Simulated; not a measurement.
Method: DFT PBE, scalar-relativistic, plane waves, PAW. Several structures of Bi₃SbO₃ were relaxed, and the powder pattern of one of them was computed from 10° to 70° in 2θ (λ = 1.5406 Å; lines under 1 % are left out).

Cu Kα1 powder pattern (kinematic, no thermal factors).
```csv
2θ (°),relative intensity
13.63,26
20.51,19
27.46,32
27.56,5
28.42,97
30.86,65
34.60,100
39.30,12
41.72,5
44.73,26
48.73,44
49.09,5
49.26,1
50.73,27
50.84,6
53.40,9
56.68,2
56.84,27
57.22,11
57.37,15
58.80,11
61.13,19
64.16,5
64.31,3
64.56,2
66.04,8
68.28,8
```

Question: Which structure gives it?
A.

```cif
data_structure
_symmetry_space_group_name_H-M 'P4mm'
_symmetry_Int_Tables_number 99
_cell_length_a 3.9220
_cell_length_b 3.9220
_cell_length_c 9.5958
_cell_angle_alpha 90.000
_cell_angle_beta 90.000
_cell_angle_gamma 90.000
_cell_volume 147.60
loop_
_atom_site_label
_atom_site_type_symbol
_atom_site_symmetry_multiplicity
_atom_site_Wyckoff_symbol
_atom_site_fract_x
_atom_site_fract_y
_atom_site_fract_z
_atom_site_occupancy
Sb1 Sb 1 a 0.00000 0.00000 0.31046 1
Bi1 Bi 1 b 0.50000 0.50000 0.99090 1
Bi2 Bi 1 a 0.00000 0.00000 0.72432 1
Bi3 Bi 1 b 0.50000 0.50000 0.48078 1
O1 O 2 c 0.50000 0.00000 0.85898 1
O2 O 1 a 0.00000 0.00000 0.10248 1
```

B.

```cif
data_structure
_symmetry_space_group_name_H-M 'P3m1'
_symmetry_Int_Tables_number 156
_cell_length_a 3.7345
_cell_length_b 3.7345
_cell_length_c 12.9807
_cell_angle_alpha 90.000
_cell_angle_beta 90.000
_cell_angle_gamma 120.000
_cell_volume 156.79
loop_
_atom_site_label
_atom_site_type_symbol
_atom_site_symmetry_multiplicity
_atom_site_Wyckoff_symbol
_atom_site_fract_x
_atom_site_fract_y
_atom_site_fract_z
_atom_site_occupancy
Sb1 Sb 1 a 0.00000 0.00000 0.56551 1
Bi1 Bi 1 a 0.00000 0.00000 0.88433 1
Bi2 Bi 1 c 0.66667 0.33333 0.12230 1
Bi3 Bi 1 b 0.33333 0.66667 0.40878 1
O1 O 1 c 0.66667 0.33333 0.81773 1
O2 O 1 a 0.00000 0.00000 0.19487 1
O3 O 1 b 0.33333 0.66667 0.00647 1
```

C.

```cif
data_structure
_symmetry_space_group_name_H-M 'R-3m:H'
_symmetry_Int_Tables_number 166
_cell_length_a 7.0448
_cell_length_b 7.0448
_cell_length_c 10.3577
_cell_angle_alpha 90.000
_cell_angle_beta 90.000
_cell_angle_gamma 120.000
_cell_volume 445.18
loop_
_atom_site_label
_atom_site_type_symbol
_atom_site_symmetry_multiplicity
_atom_site_Wyckoff_symbol
_atom_site_fract_x
_atom_site_fract_y
_atom_site_fract_z
_atom_site_occupancy
Sb1 Sb 3 a 0.00000 0.00000 0.00000 1
Bi1 Bi 9 e 0.16667 0.33333 0.33333 1
O1 O 6 c 0.33333 0.66667 0.45055 1
O2 O 3 b 0.33333 0.66667 0.16667 1
```

Answer: B. Its strongest line, at 2θ = 34.60°, has d = λ/(2 sin θ) = 2.591 Å and is the (1 0 3) reflection of the conventional P3m1 cell with a = 3.735 Å, c = 12.981 Å. The others have their strongest lines at 29.4° (A); 30.5° (C).

The cells needn't be stable.
